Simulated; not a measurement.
**Ti, diamond: geometry optimisation**

Computed with DFT, r2SCAN, plane waves (500 eV) with PAW, scalar-relativistic. The PAW files were generated under PBE, with cores re-solved for the functional.

k-point mesh 10×10×10, Fermi-Dirac smearing 0.05 eV, starting moments 1.00 ×2 μB. Cell and atoms relax.

Starting structure:

```yaml
crystal:
  lattice:
    - [0.00000, 2.87802, 2.87802]
    - [2.87802, 0.00000, 2.87802]
    - [2.87802, 2.87802, 0.00000]
  atoms:
    - { symbol: Ti, position: [0.12500, 0.12500, 0.12500] }
    - { symbol: Ti, position: [0.87500, 0.87500, 0.87500] }
```

Task: What cell does the relaxation end in?

Result: Fd-3m (spin ignored) with a = 6.118 Å; 28.62 Å³ per atom against 23.84 at the start (20.1 %).

Task: How much energy does the relaxation gain?

Result: 91.7 meV per atom.

Task: Which magnetic state does it end in?

Result: ferromagnetic, net 2.75 μB per atom; moments 1.94 ×2 μB.

Cost: a run of the r2SCAN relaxation behind this (2 atoms in its input) took 89 s of wall time on 2 threads of AMD EPYC 7571, with a peak memory of 0.61 GiB. The host was shared, so the time is rough. The program was a development build.
